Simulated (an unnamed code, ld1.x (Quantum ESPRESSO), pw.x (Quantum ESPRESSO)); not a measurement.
**Equation-of-state test of one ultrasoft potential (carbon)**

ld1.x (Quantum ESPRESSO) 7.5 input, shortened:

```
&input
   title='C', zed=6., rel=1, dft='PW', iswitch=3,
   config='[He] 2s2 2p2 3d-2'
 /
 &inputp
   pseudotype=3, tm=.true., lloc=-1, rcloc=2.35,
   nlcc=.false.,
   which_augfun='PSQ', rmatch_augfun=1.05
 /
5
2S  1  0   2.00   0.00  0.95  1.46  0.0
2S  1  0   0.00   2.40  0.95  1.46  0.0
2P  2  1   2.00   0.00  2.40  3.30  0.0
2P  2  1   0.00   2.10  2.40  3.30  0.0
3D  3  2  -2.00   0.10  2.35  2.75  0.0
 &test
   configts(1)='2s2 2p2'
 /
```

Crystal test: bcc C in pw.x 7.5, no spin, 18³ k-points, Fermi–Dirac smearing 0.01 Ry, cutoffs 40/520 Ry. The reference is all-electron LAPW (unnamed code) with the same functional, mesh and smearing; V0 and B0 come from Birch–Murnaghan fits to the pressures at five volumes. Errors are pseudo minus all-electron; Δ is the rms difference of the E(V) curves that follow from these fits, minima aligned, over ±6 % about the mean V0. Mesh and smearing are coarse, so the numbers serve the comparison and aren't converged zero-temperature values; the lattice is a test structure that the element need not adopt.

| V (Å³/atom) | P all-electron (GPa) | P pseudo (GPa) |
| --- | --- | --- |
| 5.884 | 18.18 | 110.44 |
| 6.039 | 10.98 | 94.85 |
| 6.194 | 4.60 | 81.10 |
| 6.349 | -1.05 | 68.86 |
| 6.504 | -6.05 | 57.96 |

All-electron: a0 = 2.329 Å (V0 = 6.32 Å³/atom), B0 = 221.9 GPa.

Pseudopotential: mean pressure error (GPa): +77.31. The pressure does not cross zero within the volumes sampled, so no fit is given. The largest radius (3.30 bohr) exceeds half the bond length (1.89 bohr), so the spheres overlap, which is one possible source of error among others. This is a poor potential for the solid. Atomic configuration tests: 1 of 9 tests not solved or not reliable.

Q: At the middle volume, how do free energy and pressure move when the wave cutoff is lowered (ecutrho held at 520 Ry)?

A:

```
cutoff (Ry)  shift of F (meV/atom)  shift of P (GPa)
         18                   +8.8             -0.61
         24                   +2.5             -0.27
         32                   +0.2             -0.08
```

The 8 pw.x runs together took about 22 s on one core of a shared server CPU.
